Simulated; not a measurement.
A crystal relaxed with r2SCAN has space group F-43m (No. 216) and a = 6.480 Å.

```json
{"atom": "Sn", "site": "4a", "x": "0.0000", "y": "0.0000", "z": "0.0000"}
{"atom": "Xx", "site": "4d", "x": "0.2500", "y": "0.2500", "z": "0.7500"}
```

The r2SCAN gap is indirect, 0.14 eV (W to X), below the direct gap of 0.77 eV at X. With HSE06 the valence top lies at W and the conduction bottom at X, 0.47 eV higher; the smallest vertical gap, at X, is 1.13 eV. Meshes: r2SCAN 8×8×8, HSE06 6×6×6.

Q: Which element is Xx?
A. O
B. Te
C. S
D. Se

A: C. Xx is S: SnS (zincblende). Around Sn lie 4 S at 2.81 Å; around S lie 4 Sn at 2.81 Å.

All values are calculated for a non-magnetic cell, which may be hypothetical.

The runs are scalar-relativistic, without spin-orbit coupling.

Timing: 7 timed runs behind this (inputs of 2 atoms) took 2.2 to 62 s of wall time each (median 8.2 s), on 2 threads of Arm Neoverse V2. The hosts were shared, so the times are rough. The program was a development build.
